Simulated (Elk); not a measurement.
## Structure and magnetism of virtual metals along a row

Elk 11.2.3 (with local patches), all-electron APW+lo under PBE, scalar-relativistic bands without spin–orbit coupling, R·Kmax = 7.5, k spacing 0.17 Å⁻¹, smearing 0.05 to 0.08 eV. Each row is a metal of one kind of atom with the nuclear charge Z (fractional values are virtual atoms), in bcc, fcc and hcp (c/a = 1.62) at the volume given, which was set and not relaxed, so trends mix Z with V. N(EF) comes from the interpolated density of states. Between Z = 23.5 and 28.9 each structure takes the lower of its ferromagnetic and non-magnetic solutions, and antiferromagnetic order, which Cr and Mn prefer, wasn't tried; elsewhere spin is left out. Energies are extrapolated to zero smearing and carry up to 10 meV/atom of mesh noise.

```json
{"Z": "22.54", "V (Å³/atom)": "16.04", "fcc − bcc (meV/atom)": "67", "hcp − bcc (meV/atom)": "?", "moment bcc (μB)": "–", "moment fcc (μB)": "–", "N(EF) bcc (states/eV)": "2.27", "sphere radius (bohr)": "2.47"}
{"Z": "25.30", "V (Å³/atom)": "11.69", "fcc − bcc (meV/atom)": "-21", "hcp − bcc (meV/atom)": "-60", "moment bcc (μB)": "1.47", "moment fcc (μB)": "?", "N(EF) bcc (states/eV)": "1.83", "sphere radius (bohr)": "2.22"}
{"Z": "28.24", "V (Å³/atom)": "11.71", "fcc − bcc (meV/atom)": "-54", "hcp − bcc (meV/atom)": "-31", "moment bcc (μB)": "0.28", "moment fcc (μB)": "?", "N(EF) bcc (states/eV)": "1.64", "sphere radius (bohr)": "2.22"}
{"Z": "28.45", "V (Å³/atom)": "11.37", "fcc − bcc (meV/atom)": "-45", "hcp − bcc (meV/atom)": "-28", "moment bcc (μB)": "0.00", "moment fcc (μB)": "0.00", "N(EF) bcc (states/eV)": "1.20", "sphere radius (bohr)": "2.20"}
```

Q: What belongs in the row "28.24", column "moment fcc (μB)"?

A: 0.35.

Q: Fill in "hcp − bcc (meV/atom)" for the row "22.54".

A: 84.

Q: Give the missing entry: row "25.30", column "moment fcc (μB)".

A: 0.67.

Cost: 21 timed runs behind this took 15 s to 8.2 min of wall time each (median 50 s), on one thread of various Arm Neoverse processors. Launch command: `OMP_NUM_THREADS=1 elk`. The hosts were shared with other jobs.
